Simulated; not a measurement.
input.yaml

```yaml
crystal:
  lattice:
    - [-1.8271627431, 1.8271627431, 1.8271627431]
    - [1.8271627431, -1.8271627431, 1.8271627431]
    - [1.8271627431, 1.8271627431, -1.8271627431]
  atoms:
    - { symbol: Sn, position: [0.0, 0.0, 0.0] }
hamiltonian:
  xc: lda
  pseudopotentials:
    kind: paw
    paw:
      Sn: "pseudopotentials/Sn.paw"
basis:
  ecutwfc: 420
  fft_grid_basis: typed
kpoints:
  mp_grid: { grid: [13, 13, 13], shift: [0, 0, 0] }
magnetization:
  spin_polarized: false
scf:
  occupations: { method: fermi_dirac, width: 0.1 }
  lower_state_search: "off"
output:
  stress: true
```

and its output:

```
Warning: the record states the generating functional pbe (its physics header spells it `PBE`), which answers neither for hamiltonian.xc's functional nor for the lda family's — results may be inconsistent (PPs are generated against a specific XC)
Engine: dft, aarch64-unknown-linux-gnu
Pseudopotentials: kind: paw
Pseudopotential: Sn, paw, valence charge 14, recommended cutoff 420 eV (normal) 
Functional definition: SPW92
  exchange = slater_x
  correlation = pw_c
Crystal: 1 atoms, lattice volume = 24.400 Å³
Basis set: ecut = 420 eV, 459 PW (Γ)
Bands: 11, of which v1, the nominal top of the filled ones, is band 7 counted from 1 (6 counted from 0)
Symmetry: 48 space group operations
Space group: Im-3m (ITA 229), of the structure as read, at distance tolerance 2.9e-5 Å
k-points: 84 of 2197
Non-local potential: Sn, projectors of the file, l = 0: 2, l = 1: 2, l = 2: 2, l = 3: 2
PAW form: soft (Blöchl's): semilocal exchange-correlation on the pseudo side does not see the compensation charge
PAW frozen core: Sn, regenerated for the run's functional, and the local potential with it (the file was generated under x = pbe(κ = 0.804, μ = 0.2195149727645171), c = pbe(β = 0.06672455060314922))
PAW one-centre angular grid: Sn, 590 points (default); XC on 64 Gauss nodes
Initial density: superposition of atomic densities (neutral atoms: chi_scale 0, normalization atom), corrected by the library's trained network
Initial wavefunctions: pseudopotential atomic-orbital guess
Functional: x = slater, c = lda
SCF iter   1: F=—  HF=-5879.488975 eV  |F-HF|=—  |Δ(HF+E_count)|=         —  Δρ=7.15e-3  dr2=5.58e-3  ethr=1.77e-3  ⟨swp⟩=5.0  Hψ=5447  notcnv=0
SCF iter   2: F=—  HF=-5879.486514 eV  |F-HF|=—  |Δ(HF+E_count)|=   2.46e-3  Δρ=3.75e-3  dr2=1.62e-3  ethr=3.99e-5  ⟨swp⟩=1.3  Hψ=1622  notcnv=0
SCF iter   3: F=—  HF=-5879.485983 eV  |F-HF|=—  |Δ(HF+E_count)|=   5.31e-4  Δρ=5.37e-4  dr2=9.33e-5  ethr=1.16e-5  ⟨swp⟩=2.3  Hψ=1384  notcnv=0
SCF iter   4: F=—  HF=-5879.485960 eV  |F-HF|=—  |Δ(HF+E_count)|=   2.30e-5  Δρ=2.97e-4  dr2=1.06e-5  ethr=6.67e-7  ⟨swp⟩=2.0  Hψ=1502  notcnv=0
SCF iter   5: F=—  HF=-5879.485949 eV  |F-HF|=—  |Δ(HF+E_count)|=   1.10e-5  Δρ=8.50e-5  dr2=1.84e-6  ethr=7.60e-8  ⟨swp⟩=2.0  Hψ=1505  notcnv=0
SCF iter   6: F=—  HF=-5879.485948 eV  |F-HF|=—  |Δ(HF+E_count)|=   6.96e-7  Δρ=4.64e-5  dr2=4.98e-7  ethr=1.31e-8  ⟨swp⟩=2.0  Hψ=1338  notcnv=0
SCF iter   7: F=-5879.485948 eV  HF=-5879.485948 eV  |F-HF|=1.49e-8  |Δ(HF+E_count)|=   3.09e-7  Δρ=7.49e-6  dr2=1.17e-8  ethr=7.14e-10  ⟨swp⟩=3.0  Hψ=3516  notcnv=0
SCF 1 converged in 7 iterations: F = -5879.485948 eV  dr2 = 1.17e-8
SCF converged after 7 iterations
Free energy (F): -5879.485948 eV
Harris-Foulkes:  -5879.485948 eV  (|F-HF|=1.49e-8)
Internal energy: -5879.464749 eV  (E = F + TS)
E sigma→0 (E₀):  -5879.475349 eV
Entropy (-TS):   -0.021199 eV (-21.199 meV/atom)
Fermi energy:    12.162817 eV
--- Per-component energies (eV) ---
  E_band       = -62.750768
  E_kinetic    = 188.806427
  E_local      = -752.450503  (includes V_loc(G=0)·N_el)
  E_nonlocal   = -28.211361
  E_hartree    = 491.000148
  E_xc         = -380.199443
  E_vxc        = -99.997543  (∫ρ·V_xc dr)
  E_paw        = -3993.497643  (= ΣΔE_a)
  E_vpaw       = -352.893241  (= ΣTr[D̂ρ^β])
  E_aug_tail   = -0.000000  (compensation charges beyond the density's cutoff)
  E_ewald      = -1405.337271
  E_core_change = 0.424898  (= ΣΔE_core)
  E_smearing   = -0.021199  (= −TS)
  E_closure    = -0.000000  (closes the sum)
  Σ components = -5879.485948   (vs F -5879.485948, Δ=0.00e0)
--- Stress (GPa, compression-positive) ---
        2.942710       0.000000      -0.000000
       -0.000000       2.942710       0.000000
       -0.000000       0.000000       2.942710
  P = ⅓ Tr σ = 2.9427 GPa (29.427 kbar)
```

Run time: the run behind this needed 0.71 s of wall time on 2 threads of Arm Neoverse V2. The host was shared with other jobs. The program was a development build.
